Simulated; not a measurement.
These are results of an electronic-structure code, DFT PBE, scalar-relativistic, plane waves, PAW, not measurements. All cells share a 420 eV cutoff and Γ-centred k meshes spaced at most about 0.3 Å⁻¹ (about 0.25 or finer for metals, 2π included). Spin is collinear in cells that carry moments; the others ran without spin or lost their moments.

These are static total energies at zero pressure.

Two forms of CoW₄ were relaxed alike.

A. (parallel moments up to 1.6 μB)

Space group R-3m:H (No. 166). a = 4.437 Å, b = 4.437 Å, c = 13.497 Å, α = 90.00°, β = 90.00°, γ = 120.00°
```json
{"atom": "Co", "site": "3a", "symmetry": "-3m", "x": "0.0000", "y": "0.0000", "z": "0.0000"}
{"atom": "W", "site": "6c", "symmetry": "3m", "x": "0.3333", "y": "0.6667", "z": "0.8698"}
{"atom": "W", "site": "6c", "symmetry": "3m", "x": "0.6667", "y": "0.3333", "z": "0.7335"}
```

B. (no moments)

Space group P6_3/mmc (No. 194). a = 2.764 Å, b = 2.764 Å, c = 23.141 Å, α = 90.00°, β = 90.00°, γ = 120.00°
```csv
atom,site,symmetry,x,y,z
Co,2c,-6m2,0.3333,0.6667,0.2500
W,4f,3m.,0.3333,0.6667,0.4464
W,4f,3m.,0.3333,0.6667,0.6604
```

**Question.** Which would you expect to be lower, and how large is the difference?

**Answer.** A is lower, by 189 meV/atom. A has Co and W ordered on bcc sites, space group R-3m (No. 166), 15.3 Å³/atom and no gap on its mesh; B has Co and W ordered on hcp sites, space group P6_3/mmc (No. 194), 15.3 Å³/atom and no gap. Counting all near atoms (those within 1.25 times the shortest distance at each site; a plus sign parts nearer from farther groups), A has Co 8+6, W 8+6 and B has Co 12, W 12. Their magnetic states differ too, which can make part of the margin. Even the lower one lies +0.20 eV/atom against the reference forms of the elements (uncorrected), so neither is stable at this level. In A, Co is surrounded by 8 W at 2.72–2.74 Å and 6 W at 3.11 Å; W on its first site is surrounded by 7 W at 2.66–2.74 Å, 1 Co at 2.74 Å, 3 Co at 3.11 Å and 3 W at 3.15 Å; W on its second site has 5 W at 2.66–2.70 Å, 3 Co at 2.72 Å and 6 W at 3.13–3.15 Å. In B, Co is surrounded by 6 W at 2.62 Å and 6 Co at 2.76 Å; W on its first site is surrounded by 6 W at 2.76 Å and 6 W at 2.94–2.95 Å; W on its second site has 3 Co at 2.62 Å, 6 W at 2.76 Å and 3 W at 2.94 Å. Both come from invented guesses.

Spin–orbit coupling, which can matter for W, is left out. Another magnetic order may lie lower. Cells relaxed within their symmetry can be saddle points.
